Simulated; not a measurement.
This RbHgO4 structure is the end of a relaxation. The cell was found from a structure generator's guess, not taken from experiment.

Computed with DFT PBE, scalar-relativistic, plane waves, PAW. Cutoff 420 eV, Γ-centred mesh, Gaussian smearing, no spin polarisation.

```xyz
6
Lattice="4.7265 0.0000 0.0000 0.0000 4.7265 0.0000 0.0000 0.0000 5.0765" Properties=species:S:1:pos:R:3 pbc="T T T"
Rb    0.0000    0.0000    0.0000
Hg    2.3632    2.3632    2.5382
O     2.3632    0.0000    1.8184
O     0.0000    2.3632    3.2580
O     2.3632    0.0000    3.2580
O     0.0000    2.3632    1.8184
```

Formation energies are uncorrected and refer to the elements' standard structures at the same level (O₂ as a molecule). The references include crystalline Hg.

Q: What space group does it have?

A: P4/mmm (No. 123). Conventional cell: a = 4.726 Å, c = 5.076 Å. Around Rb lie 8 O at 2.98 Å; Hg is surrounded by 8 O at 2.47 Å; around O lie 1 O at 1.44 Å, 2 Hg at 2.47 Å and 2 Rb at 2.98 Å.

Q: What is its formation energy per atom?

A: −0.09 eV/atom. A negative formation energy is needed for stability but isn't enough: competing phases decide.

Q: Is it a metal?

A: Yes, bands cross the Fermi level on the 8×8×8 mesh.

Q: From what recipe could a structure generator have reached it?

A: One such recipe: ordered mixture on the cation sites of fluorite (P4/mmm, No. 123). Other recipes can lead to the same cell.

The last run used an 8×8×8 mesh for its 6-atom cell and Gaussian smearing of 0.10 eV. These runs have no spin–orbit coupling, which can matter for Hg. An odd number of electrons in the primitive cell allows no gap without spin; a larger cell or a magnetic state could open one. The cell is a metal run without spin; a magnetic state may lie lower. Symmetry constrained the relaxation, so the result can be a saddle point.

Wall times with 6 atoms in the input, where recorded: PBE single point, 4.2 s; PBE cell relaxation (2 runs), 59 s to 2.4 min each. They ran on one thread of AMD EPYC 7R43 (Zen 3). Launch command: `dft run input.yaml --threads 1 --pin off --max-ram 2048MiB --backend cpu --events-out ev --progress --plain --runs-dir out`. This isn't a like-for-like benchmark. The hosts were shared, and the program was a development build.
